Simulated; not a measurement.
Theory: DFT PBE, scalar-relativistic, plane waves, PAW. All cells share a 420 eV cutoff and Γ-centred k meshes spaced at most about 0.3 Å⁻¹ (about 0.25 or finer for metals, 2π included). No spin polarisation.

These are static total energies at zero pressure.

Two forms of ZnCd3SO were relaxed alike.

A.

```
Zn Cd S O
1.0
     5.36694    0.00000    0.00000
     0.00000    5.36694    0.00000
     0.00000    0.00000    4.79954
Zn Cd S O
1 3 1 1
Direct
  0.00000 0.00000 0.50000
  0.00000 0.50000 0.50000
  0.50000 0.00000 0.50000
  0.00000 0.00000 0.00000
  0.50000 0.50000 0.50000
  0.50000 0.50000 0.00000
```

B.

```
Zn Cd S O
1.0
     3.59978    0.00000    0.00000
     0.00000    3.59978    0.00000
     0.00000    0.00000   10.28242
Zn Cd S O
1 3 1 1
Direct
  0.50000 0.50000 0.00000
  0.50000 0.50000 0.25946
  0.50000 0.50000 0.74054
  0.00000 0.00000 0.00000
  0.50000 0.50000 0.50000
  0.00000 0.00000 0.50000
```

Question: Which arrangement of the elements on these sites is preferred, and by what margin?

Answer: A is lower, by 36 meV/atom. The two share one framework of sites and differ in which element sits where. A has space group P4/mmm (No. 123), 23.0 Å³/atom and no gap on its mesh; B has space group P4/mmm (No. 123), 22.2 Å³/atom and no gap. Counting O or S atoms around Cd and Zn (for each partner element, those within 1.25 times its shortest distance or 1.15 times the sum of covalent radii, where it is the nearest in units of that sum or under 1.3; a plus sign parts groups by distance over the sum of covalent radii; the shortest distance is added where it exceeds 1.18 times the sum of covalent radii; a slash parts the counts of unlike sites), A has Zn 4 from 3.8 Å, Cd 2/8 from 4.5 Å and B has Zn 2+8 from 5.1 Å, Cd 1/8 from 5.7 Å. The lower one is the more open, so pressure narrows the difference. Even the lower one lies +0.41 eV/atom against the reference forms of the elements (uncorrected), so neither is stable at this level. In A, Zn has 2 Cd at 2.40 Å and 4 Cd at 2.68 Å; around Cd on a site of symmetry mmm lie 2 S at 2.68 Å and 2 Zn at 2.68 Å; around S lie 2 O at 2.40 Å and 4 Cd at 2.68 Å; around O lie 2 S at 2.40 Å (long against covalent radii, as for large ions); 1 more site not described. In B, around Zn lie 6 Cd at 2.55–2.67 Å; Cd on a site of symmetry 4mm has 1 S at 2.47 Å and 1 Zn at 2.67 Å; S is surrounded by 2 Cd at 2.47 Å and 4 O at 2.55 Å; O is surrounded by 4 S at 2.55 Å (long against covalent radii, as for large ions); 1 more site not described. Both come from invented guesses. The lowest form computed isn't among them: it has space group P4/mmm (No. 123), 26.0 Å³/atom and lies 0.36 eV/atom below the best shown.

Cells relaxed within their symmetry can be saddle points.
